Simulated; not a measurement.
Theory: DFT PBE, scalar-relativistic, plane waves, PAW. Several structures of NiGe₂O₃ were relaxed, and the powder pattern of one of them was computed from 10° to 70° in 2θ (λ = 1.5406 Å; lines under 1 % are left out).

Cu Kα1 powder pattern (kinematic, no thermal factors).
```
2θ (°)  relative intensity
 13.31                  65
 22.93                   3
 26.80                  18
 29.86                 100
 30.97                   6
 36.51                  99
 37.64                  53
 40.55                   8
 40.69                  12
 44.70                  40
 45.87                  30
 46.81                  10
 46.85                   4
 52.89                   5
 53.23                   8
 55.23                  13
 55.37                   2
 56.62                  23
 57.65                   2
 59.03                  45
 62.03                   7
 62.83                  13
 64.55                   1
 65.98                  18
 67.43                   1
 68.77                  17
 69.56                   2
```

Question: Which structure gives it?
A.

```cif
data_structure
_symmetry_space_group_name_H-M 'P4mm'
_symmetry_Int_Tables_number 99
_cell_length_a 3.5176
_cell_length_b 3.5176
_cell_length_c 6.5157
_cell_angle_alpha 90.000
_cell_angle_beta 90.000
_cell_angle_gamma 90.000
_cell_volume 80.62
loop_
_atom_site_label
_atom_site_type_symbol
_atom_site_symmetry_multiplicity
_atom_site_Wyckoff_symbol
_atom_site_fract_x
_atom_site_fract_y
_atom_site_fract_z
_atom_site_occupancy
Ge1 Ge 1 a 0.00000 0.00000 0.03861 1
Ge2 Ge 1 a 0.00000 0.00000 0.44558 1
Ni1 Ni 1 b 0.50000 0.50000 0.73162 1
O1 O 1 b 0.50000 0.50000 0.03455 1
O2 O 2 c 0.50000 0.00000 0.58107 1
```

B.

```cif
data_structure
_symmetry_space_group_name_H-M 'Amm2'
_symmetry_Int_Tables_number 38
_cell_length_a 2.8226
_cell_length_b 7.0697
_cell_length_c 7.5568
_cell_angle_alpha 90.000
_cell_angle_beta 90.000
_cell_angle_gamma 90.000
_cell_volume 150.80
loop_
_atom_site_label
_atom_site_type_symbol
_atom_site_symmetry_multiplicity
_atom_site_Wyckoff_symbol
_atom_site_fract_x
_atom_site_fract_y
_atom_site_fract_z
_atom_site_occupancy
Ni1 Ni 2 b 0.50000 0.50000 0.70878 1
Ge1 Ge 2 a 0.00000 0.50000 0.47478 1
Ge2 Ge 2 b 0.50000 0.50000 0.04181 1
O1 O 2 b 0.50000 0.50000 0.29128 1
O2 O 4 d 0.00000 0.32556 0.99167 1
```

C.

```cif
data_structure
_symmetry_space_group_name_H-M 'Immm'
_symmetry_Int_Tables_number 71
_cell_length_a 2.9557
_cell_length_b 4.0513
_cell_length_c 13.2939
_cell_angle_alpha 90.000
_cell_angle_beta 90.000
_cell_angle_gamma 90.000
_cell_volume 159.18
loop_
_atom_site_label
_atom_site_type_symbol
_atom_site_symmetry_multiplicity
_atom_site_Wyckoff_symbol
_atom_site_fract_x
_atom_site_fract_y
_atom_site_fract_z
_atom_site_occupancy
Ge1 Ge 4 i 0.00000 0.00000 0.63779 1
Ni1 Ni 2 a 0.00000 0.00000 0.00000 1
O1 O 2 d 0.00000 0.50000 0.00000 1
O2 O 4 j 0.00000 0.50000 0.59764 1
```

Answer: C. Its strongest line, at 2θ = 29.86°, has d = λ/(2 sin θ) = 2.990 Å and is the (0 1 3) reflection of the conventional Immm cell with a = 2.956 Å, b = 4.051 Å, c = 13.294 Å. The others have their strongest lines at 37.6° (A); 25.2° (B).

The cells needn't be stable.
